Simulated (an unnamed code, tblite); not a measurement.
SrBrCl: GFN2-xTB, run from Python

These are simulated results from tblite 0.8.0, not measurements. The cell was built from a prototype and was relaxed with r2SCAN in plane waves (unnamed code). It may be hypothetical. It is a single sheet, repeated along a and b, with vacuum along c. All runs are without spin polarisation.

The sheet's in-plane cell has a = 4.494 Å, b = 4.494 Å (γ = 120.0°), and its outermost atoms lie 2.96 Å apart along the normal. Sr has 3 Cl at 2.93 Å and 3 Br at 3.05 Å; Cl has 3 Sr at 2.93 Å; Br has 3 Sr at 3.05 Å.

tblite solves periodic systems at the zone centre alone, so the script builds a cluster of 3×3×1 conventional cells (27 atoms), which folds in a coarse mesh of k points.

The script, run.py:

```python
import json
from ase import Atoms
from ase.build import make_supercell
from ase.units import Bohr, GPa, Hartree
from tblite.interface import Calculator

atoms = Atoms(['Sr', 'Cl', 'Br'],
              cell=[[4.493801, -0.0, -0.0], [-2.246901, 3.891746, 0.0], [-0.0, -0.0, 30.887884]],
              scaled_positions=[[-0.0, -0.0, 0.294138], [0.333333, 0.666667, 0.337921], [0.666667, 0.333333, 0.24207]],
              pbc=True)
cluster = make_supercell(atoms, [[3, 0, 0], [0, 3, 0], [0, 0, 1]])
calc = Calculator('GFN2-xTB', cluster.numbers, cluster.positions / Bohr, lattice=cluster.cell[:] / Bohr, periodic=cluster.pbc)
calc.set('temperature', 0.02 / Hartree)
calc.set('max-iter', 150)
res = calc.singlepoint()
levels = res.get('orbital-energies') * Hartree
nv = round(res.get('orbital-occupations').sum() / 2)
cells = len(cluster) // len(atoms)
out = {'energy_per_cell': res.get('energy') * Hartree / cells, 'homo': levels[nv - 1], 'lumo': levels[nv],
       'stress': (-res.get('virial') * Hartree / cluster.get_volume() / GPa).tolist(), 'charges': res.get('charges')[:len(atoms)].tolist(), 'electrons': 2 * nv / cells}
json.dump(out, open('results.json', 'w'))
for key, value in out.items():
    print(key, value)
```

Command: `python run.py`.

The log:

```
------------------------------------------------------------
  cycle        total energy    energy error   density error
------------------------------------------------------------
      1     -80.72988305971  -8.0746690E+01   5.2119807E-01
      2     -83.53971753995  -2.8098345E+00   8.6432862E-01
      3     -83.39601034130   1.4370720E-01   9.6377430E-01
      4     -83.65027878158  -2.5426844E-01   5.2530779E-01
      5     -81.12751176740   2.5227670E+00   1.3986387E+00
      6     -84.01823865005  -2.8907269E+00   1.6740161E-01
      7     -84.04396743243  -2.5728782E-02   3.5224309E-02
      8     -84.03458569621   9.3817362E-03   6.5434432E-02
      9     -84.04363775624  -9.0520600E-03   3.5492574E-02
     10     -84.04350305757   1.3469867E-04   2.1281678E-02
     11     -84.04453393489  -1.0308773E-03   7.2831316E-03
     12     -84.04457651389  -4.2578998E-05   4.6891479E-03
     13     -84.04458923221  -1.2718323E-05   2.4836932E-03
     14     -84.04459594617  -6.7139602E-06   5.0950188E-04
     15     -84.04459494977   9.9640147E-07   2.9429479E-04
     16     -84.04459569586  -7.4609041E-07   3.4292911E-04
     17     -84.04459576555  -6.9685967E-08   3.1639764E-04
     18     -84.04459597852  -2.1296565E-07   2.6179193E-04
     19     -84.04459596618   1.2330688E-08   2.2570688E-04
     20     -84.04459600573  -3.9548993E-08   1.8796771E-04
     21     -84.04459604871  -4.2973369E-08   1.3223845E-04
     22     -84.04459607802  -2.9316539E-08   4.3076204E-05
     23     -84.04459608040  -2.3779165E-09   1.1943074E-05
------------------------------------------------------------

energy_per_cell -254.10777191175794
homo -12.589735246049253
lumo -7.981352992344935
stress [[-0.21862238166600767, -7.402052386763296e-06, 2.637700393243031e-06], [-7.402052386756961e-06, -0.21863118956595262, -1.6759880166765469e-06], [2.6377003932416426e-06, -1.6759880166865167e-06, -0.3885693816129944]]
charges [0.6526218076878191, -0.36688177616601875, -0.2857425273102066]
electrons 16.0
```

The cycle table is in hartree for the whole cluster, and the lines after it are in eV (the energy for one cell). The printed stress is in GPa and positive in compression, and the pressure is its mean diagonal, here averaged over the vacuum too.

GFN2-xTB gives a gap of 4.61 eV. On the same cell, plane-wave PBE (unnamed code, 6×6×1 k points and the special points) gives a gap of 5.36 eV and r2SCAN a gap of 6.13 eV; on shared hosts these took about 9.7 and 30 core-seconds on the 3-atom cell. Semilocal gaps usually lie below measured ones. xTB was fitted to molecules, so gaps, charges and pressures of solids can be far off, and the gap also depends on the size of the cluster.

xTB was fitted mostly to molecules, and a small cluster samples few k points, so gaps, pressures and kinks along a curve can be far from a solid's.

The runs are scalar-relativistic, without spin-orbit coupling.
